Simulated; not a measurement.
Computed with DFT PBE, scalar-relativistic, plane waves, PAW. The final run on the 5-atom cell used 420 eV, a Γ-centred 6×6×6 mesh, 0.10 eV smearing and no spin polarisation.

Formation energies are uncorrected and count from the elements' standard states at the same level.

Q: Propose a candidate for a cubic metal that holds Rb and 1 more element, with a formation energy near −0.48 eV/atom and a density near 2.34 g/cm³, in a cell of 5 atoms. Its symmetry should be Im-3m (No. 229).

A: Rb4Te, space group Im-3m (No. 229). Rb is surrounded by 2 Te at 3.78 Å and 6 Rb at 4.37 Å; Te has 8 Rb at 3.78 Å.

```
CELL_PARAMETERS angstrom
-4.36558 4.36558 4.36558
4.36558 -4.36558 4.36558
4.36558 4.36558 -4.36558
ATOMIC_POSITIONS crystal
Rb 0.50000 0.50000 0.50000
Rb 0.50000 0.00000 0.00000
Rb 0.00000 0.00000 0.50000
Rb 0.00000 0.50000 0.00000
Te 0.00000 0.00000 0.00000
```

The volume per atom is 66.56 Å³ and the density is 2.34 g/cm³. The energy over the elements is −0.48 eV/atom and the gap on the 6×6×6 mesh of the 5-atom cell is 0 eV (a metal).

The cell was found from a structure generator's guess, not taken from experiment. The answer needn't be unique; the calculation gave this one.

These runs have no spin–orbit coupling, which can matter for Te. The reference form of Te is held partly by dispersion forces, which this level lacks. A structure relaxed within its symmetry needn't be a true minimum.

Wall times with 5 atoms in the input, where recorded: PBE single point, 5.7 s; PBE cell relaxation (2 runs), 37 to 52 s each. They ran on one thread of Intel Xeon Platinum 8259CL (Skylake/Cascade Lake). Launch command: `dft run input.yaml --threads 1 --pin off --max-ram 2048MiB --backend cpu --events-out ev --progress --plain --runs-dir out`. Each time covers all that its run computed. The hosts were shared with other jobs. The program was a development build.
